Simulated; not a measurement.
Relaxing molybdenum (diamond)

Level of theory: DFT, PBEsol, plane waves (420 eV) with PAW, scalar-relativistic. (PAW data from PBE, frozen cores regenerated.)

k-point mesh 10×10×10, Fermi-Dirac smearing 0.1 eV, no spin polarisation. Cell and atoms relax.

Starting structure:

```yaml
crystal:
  lattice:
    - [0.0, 2.7608283082, 2.7608283082]
    - [2.7608283082, 0.0, 2.7608283082]
    - [2.7608283082, 2.7608283082, 0.0]
  atoms:
    - { symbol: Mo, position: [0.125, 0.125, 0.125] }
    - { symbol: Mo, position: [0.875, 0.875, 0.875] }
hamiltonian:
  xc: pbesol
  pseudopotentials:
    kind: paw
    paw:
      Mo: "pseudopotentials/Mo.paw"
basis:
  ecutwfc: 420
  fft_grid_basis: typed
kpoints:
  mp_grid: { grid: [10, 10, 10], shift: [0, 0, 0] }
magnetization:
  spin_polarized: false
scf:
  occupations: { method: fermi_dirac, width: 0.1 }
relax:
  max_steps: 60
  f_tol: 0.01
  cell: {}
```

The pressure at the start is 6.3 GPa. By how much does the volume change?

From 21.04 to 22.10 Å³ per atom, 5.0 %. The final cell has a = 5.613 Å.

How much energy does the relaxation gain?

20.0 meV per atom.

Path of the relaxation (the plane waves are chosen anew near the end, which can shift the energy a little):

```json
{"step": "0", "E − E(final) (meV/atom)": "20.01", "V (Å³/atom)": "21.044", "P (GPa)": "6.32", "max force (eV/Å)": "0.000"}
{"step": "1", "E − E(final) (meV/atom)": "0.88", "V (Å³/atom)": "22.316", "P (GPa)": "-1.10", "max force (eV/Å)": "0.000"}
{"step": "2", "E − E(final) (meV/atom)": "0.12", "V (Å³/atom)": "22.118", "P (GPa)": "-0.08", "max force (eV/Å)": "0.000"}
{"step": "3", "E − E(final) (meV/atom)": "0.11", "V (Å³/atom)": "22.101", "P (GPa)": "0.00", "max force (eV/Å)": "0.000"}
{"step": "4", "E − E(final) (meV/atom)": "0.00", "V (Å³/atom)": "22.101", "P (GPa)": "0.00", "max force (eV/Å)": "0.000"}
```

The PBEsol relaxation behind this (2 atoms in its input) needed 2.3 s of wall time on 2 threads of Intel Xeon 6975P-C (Granite Rapids). The host was shared, so the time is rough. The program was a development build.
